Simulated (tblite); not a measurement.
## SnGeTe₂: one setting at a time in tblite

Simulated with tblite 0.8.0. This is a test of settings. The cell was built from a prototype and was relaxed with r2SCAN in plane waves (unnamed code). It may be hypothetical. All runs are without spin polarisation.

The symmetry is P4/mmm (No. 123, tetragonal); conventional cell a = 4.371 Å, c = 6.189 Å, 29.57 Å³ an atom. Ge is surrounded by 6 Te at 3.09 Å; Te is surrounded by 4 Sn at 3.09 Å and 2 Ge at 3.09 Å; Sn is surrounded by 6 Te at 3.09 Å; Te is surrounded by 4 Ge at 3.09 Å and 2 Sn at 3.09 Å.

The base run uses GFN1-xTB on a cluster of 32 atoms.

```python
import json
from ase import Atoms
from ase.build import make_supercell
from ase.units import Bohr, GPa, Hartree
from tblite.interface import Calculator

atoms = Atoms(['Ge', 'Te', 'Sn', 'Te'],
              cell=[[4.37143989, 0.0, 0.0], [0.0, 4.37143989, 0.0], [0.0, 0.0, 6.18875587]],
              scaled_positions=[[0.0, 0.0, 0.0], [0.0, 0.0, 0.5], [0.5, 0.5, 0.5], [0.5, 0.5, 0.0]],
              pbc=True)
cluster = make_supercell(atoms, [[2, 0, 0], [0, 2, 0], [0, 0, 2]])
calc = Calculator('GFN1-xTB', cluster.numbers, cluster.positions / Bohr, lattice=cluster.cell[:] / Bohr, periodic=cluster.pbc)
calc.set('temperature', 0.02 / Hartree)
calc.set('max-iter', 150)
res = calc.singlepoint()
levels = res.get('orbital-energies') * Hartree
nv = round(res.get('orbital-occupations').sum() / 2)
cells = len(cluster) // len(atoms)
out = {'energy_per_cell': res.get('energy') * Hartree / cells, 'homo': levels[nv - 1], 'lumo': levels[nv],
       'stress': (-res.get('virial') * Hartree / cluster.get_volume() / GPa).tolist(), 'charges': res.get('charges')[:len(atoms)].tolist(), 'electrons': 2 * nv / cells}
json.dump(out, open('results.json', 'w'))
for key, value in out.items():
    print(key, value)
```

Command: `python run.py`. It took 2.1 s on 1 thread of Arm Neoverse V2, with other jobs on the host, peak memory 0.1 GiB.

It converged with a level spacing of 0.01 eV, too small to call a gap and a pressure of -11.66 GPa (positive in compression). xTB was fitted to molecules, so gaps, charges and pressures of solids can be far off.

Each further run moved one setting: temperature (electronic temperature in eV); mixer-damping (damping of the charge mixer); cluster (size of the cluster in conventional cells). Changes are from the base run, which isn't itself converged in every setting; energies of another Hamiltonian, functional, basis or charge aren't compared, and those at a high electronic temperature are mostly its entropy term.

| setting | how it ended | gap change (eV) | energy change (meV/atom) | pressure change (GPa) | time (s) |
| --- | --- | --- | --- | --- | --- |
| temperature = 0.3 | converged | 0.01 | -122.3 | 0.99 | 2 |
| temperature = 0.1 | converged | 0.01 | -25.5 | 0.20 | 2.1 |
| mixer-damping = 0.7 | converged | 0.00 | 0.0 | 0.00 | 2.2 |
| mixer-damping = 1.0 (poor on purpose) | converged | 0.00 | 0.0 | 0.00 | 2.3 |
| cluster = 1x1x1 (poor on purpose) | converged | 5.62 | -1296.6 | -2.57 | 0.74 |
| cluster = 3x3x3 | converged | 1.01 | -583.9 | -0.55 | 10 |

mixer-damping = 0.7 changes nothing that matters here. mixer-damping = 1.0 changes nothing that matters here.

No spin-orbit coupling is included; it can move band edges with weight on the heavy atoms by tenths of an eV.
